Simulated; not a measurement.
YPt₃: the change of pressure and formation energy with volume per atom

All results are calculated. Plane-wave density functional theory, PAW datasets, Gaussian smearing 0.05 eV: one cell in which all forces lie under 0.002 eV/angstrom; stress (xx yy zz yz xz xy) and pressure positive in compression; site moments are of spin alone; formation energy from the elements run alike, uncorrected.

Cell of the first row (space group Pm-3m, No. 221):
```
CELL_PARAMETERS angstrom
4.04680 0.00000 0.00000
0.00000 4.04680 0.00000
0.00000 0.00000 4.04680
ATOMIC_POSITIONS crystal
Y 0.00000 0.00000 0.00000
Pt 0.00000 0.50000 0.50000
Pt 0.50000 0.50000 0.00000
Pt 0.50000 0.00000 0.50000
```

Settings of every row: paw set soft_2; functional PBE; spin treatment none; moment partition spheres; spin axis none; wave cutoff 420 eV; k mesh 8x8x8; SCF start atoms; lower state search light; symmetry use detected.

Atom first moment, atom hubbard u: 0 on all atoms.

Limits: formation energy without spin-orbit coupling on heavy elements.

```
row  volume per atom (Å³)  pressure (GPa)  formation energy (eV per atom)
  1                16.568           11.11                         -0.9557
  2                16.831            7.72                         -0.9712
  3                  17.1            4.54                         -0.9814
  4                17.182            3.63                         -0.9835
  5                17.532           -0.01                         -0.9874
  6                17.617           -0.82                         -0.9872
  7                17.883           -3.22                         -0.9838
  8                18.234           -6.05                         -0.9735
  9                 18.76           -9.70                         -0.9474
 10                19.286               ?                               ?
```

Question: what pressure and formation energy should row 10 give?

Worked fit of pressure. Take u = (V_r/V)^(2/3) − 1 with V_r = 17.532 Å³ an atom, which is twice the finite (Eulerian) strain; such expansions in the strain, on which the Birch-Murnaghan equation of state is built, carry the rest volume and the bulk modulus. The shown rows have u = 0.03842, 0.02758, 0.01677, 0.01353, 0, -0.00322, -0.01313, -0.02583, -0.04413. Least squares give pressure = 0.002 + 256.72 × u + 840.6 × u² GPa; a straight line predicts inner rows, each left out in turn, worse (root mean square 0.42 against 0.011 GPa). The rows lie off it by 0.00, 0.00, 0.00, 0.00, -0.01, 0.00, 0.00, 0.02, -0.01. The pressure vanishes at u = -0.0000, or V = 17.53 Å³ an atom, and there the bulk modulus at fixed shape and fractions is B = −V dP/dV = (2/3)(1 + u) dP/du = 171 GPa. The withheld row has u = -0.06159, so the fit gives 0.002 + 256.72 × (-0.06159) + 840.6 × (-0.06159)² = -12.62 GPa.

The calculation gave -12.73 GPa. The fit lies 0.11 GPa (0.46 % of the column's range) above it; its largest miss of a shown row is 0.02 GPa. This row lies beyond the range of the fit.

Worked fit of formation energy. Take u = (V_r/V)^(2/3) − 1 with V_r = 17.532 Å³ an atom, which is twice the finite (Eulerian) strain; such expansions in the strain, on which the Birch-Murnaghan equation of state is built, carry the rest volume and the bulk modulus. The shown rows have u = 0.03842, 0.02758, 0.01677, 0.01353, 0, -0.00322, -0.01313, -0.02583, -0.04413. Least squares give formation energy = −0.98739 − 0.0009 × u + 21.038 × u² + 11.73 × u³ eV per atom; a parabola predicts inner rows, each left out in turn, worse (root mean square 0.00019 against 4.3e-05 eV per atom). All shown rows lie on it to the printed digit. The withheld row has u = -0.06159, so the fit gives −0.98739 − 0.0009 × (-0.06159) + 21.038 × (-0.06159)² + 11.73 × (-0.06159)³ = -0.9103 eV per atom.

The calculation gave -0.9103 eV per atom. The fit meets it to the printed digit. This row lies beyond the range of the fit.

Timing: 10 timed runs behind this (PBE single point; inputs of 4 atoms) took 2.1 to 26 s of wall time each (median 2.9 s), on 2 threads of Intel Xeon at 2.7 GHz. Launch command: `dft run input.yaml --threads 2 --pin off --max-ram 2662MiB --backend cpu --events-out ev --progress --plain --runs-dir out`. The hosts were shared with other jobs. The program was a development build.
